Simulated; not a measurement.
Theory: DFT PBE, scalar-relativistic, plane waves, PAW. All cells share a 420 eV cutoff and Γ-centred k meshes spaced at most about 0.3 Å⁻¹ (about 0.25 or finer for metals, 2π included). No spin polarisation.

Each guess is relaxed in cell and atoms at zero pressure, on a coarse mesh first where it starts far from rest and then on a converged one. The steps can't lower the symmetry of the start, but it can rise. Energies are static (0 K, no zero-point motion).

Two unrelaxed guesses for Hf2AlN3:

A.

```xyz
6
Lattice="3.4320 0.0000 0.0000 -1.7160 2.9722 0.0000 0.0000 0.0000 8.4066" Properties=species:S:1:pos:R:3 pbc="T T T"
Hf    0.0000    1.9815    5.6044
Hf    1.7160    0.9907    2.8022
Al    0.0000    0.0000    0.0000
N     1.7160    0.9907    7.0055
N     0.0000    0.0000    4.2033
N     0.0000    1.9815    1.4011
```

B.

```xyz
6
Lattice="-1.7160 1.7160 7.2803 1.7160 -1.7160 7.2803 1.7160 1.7160 -7.2803" Properties=species:S:1:pos:R:3 pbc="T T T"
Hf    0.0000    0.0000    4.8535
Hf    0.0000    0.0000    9.7072
Al    0.0000    0.0000    0.0000
N     0.0000    0.0000   12.1339
N     0.0000    0.0000    2.4268
N     0.0000    0.0000    7.2803
```

Question: Do they relax into the same structure? If not, which is lower?

Answer: No. A ends lower, by 17 meV/atom. A: P-3m1 at 14.3 Å³/atom → P-3m1 at 10.8 Å³/atom; B: I4/mmm at 14.3 Å³/atom → I4/mmm at 10.9 Å³/atom. Counting N atoms around Al and Hf (those within 1.25 times the shortest such distance or 1.15 times the sum of covalent radii; a plus sign parts nearer from farther groups), the end of A has Hf 6, Al 6 and the end of B has Hf 6, Al 2+4. End of A. Conventional cell: a = 3.109 Å, c = 7.741 Å. Around Hf lie 6 N at 2.21–2.31 Å, 9 Hf at 3.11–3.15 Å and 3 Al at 3.14 Å; Al has 6 N at 2.12 Å, 6 Al at 3.11 Å and 6 Hf at 3.14 Å; N on a site of symmetry 3m has 3 Al at 2.12 Å and 3 Hf at 2.31 Å; 1 more site not described. End of B. Conventional cell: a = 3.132 Å, c = 13.340 Å. Hf has 5 N at 2.22–2.23 Å, 1 N at 2.42 Å, 8 Hf at 3.12–3.13 Å and 4 Al at 3.15 Å; around Al lie 2 N at 2.02 Å, 4 N at 2.21 Å, 4 Al at 3.13 Å and 8 Hf at 3.15 Å; around N on a site of symmetry 4mm lie 1 Al at 2.02 Å, 4 Hf at 2.22 Å and 1 Hf at 2.42 Å; 1 more site not described.

Ends held by symmetry can be saddle points. For metals, differences of a few meV/atom aren't resolved. These runs have no spin–orbit coupling, which can matter for Hf.
